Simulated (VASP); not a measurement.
Set up this calculation in VASP 6.6.1, as the native input.

| Property | Result |
| --- | --- |
| Task | single point |
| Functional | PBE |
| Potentials or basis | VASP PAW PBE potentials, release 64 (Au) |
| Cutoff | 520 eV |
| k mesh | 18 × 18 × 3 |
| Occupations | methfessel-paxton, width 0.1 eV |
| Spin | no spin polarisation |
| Dipole correction | no |
| Further INCAR settings | ALGO = Fast; EDIFF = 1e-07; NBANDS = 78 |

The structure of Au (an interface model) lies in POSCAR:

```
Au
1.0
    2.9402455749     -0.0000000294      0.0000000000
   -1.4701227620      2.5463273760      0.0000000000
    0.0000000000      0.0000000000     28.8084063980
Au
12
Direct
    0.0000000000      0.0000000000      0.0000000000
    0.3333333333      0.6666666667      0.0836309406
    0.6666666667      0.3333333333      0.1668255699
    0.0000000000      0.0000000000      0.2500000000
    0.3333333333      0.6666666667      0.3331744301
    0.6666666667      0.3333333333      0.4163690594
    0.0000000000      0.0000000000      0.5000000000
    0.6666666667      0.3333333333      0.5836309406
    0.3333333333      0.6666666667      0.6668255699
    0.0000000000      0.0000000000      0.7500000000
    0.6666666667      0.3333333333      0.8331744301
    0.3333333333      0.6666666667      0.9163690594
```

The cell was built by a generator and needn't be a form met in nature.

One way to write it, as run:

INCAR

```
SYSTEM = Au
ALGO     = Fast           ! electronic algorithm
EDIFF    = 1E-7           ! SCF threshold, eV
ENCUT    = 520            ! plane-wave cutoff, eV
GGA      = PE             ! functional
ISIF     = 2              ! what is computed and relaxed
ISMEAR   = 1              ! smearing method
LASPH    = .TRUE.         ! aspherical terms in the spheres
LCHARG   = .FALSE.        ! write CHGCAR
LREAL    = .FALSE.        ! projectors in reciprocal space
LWAVE    = .FALSE.        ! write WAVECAR
NBANDS   = 78             ! bands
NELM     = 100            ! most SCF steps
PREC     = Accurate       ! precision mode
SIGMA    = 0.1            ! smearing width, eV
```

KPOINTS

```
k-points
0
G
  18 18 3
  0 0 0
```

Potentials or basis: VASP PAW PBE potentials, release 64 (Au).

Run with:

```sh
$ cat potpaw_PBE.64/Au/POTCAR > POTCAR
$ mpirun -np 1 vasp_std > vasp.out
```

It gave:

```
Pressure               : -0.2 GPa
Band gap on the k mesh : none (metal or under the smearing width)
```

It took 16 min on 1 thread of Intel(R) Xeon(R) 6975P-C (Granite Rapids) (shared host), peak memory 0.9 GiB.
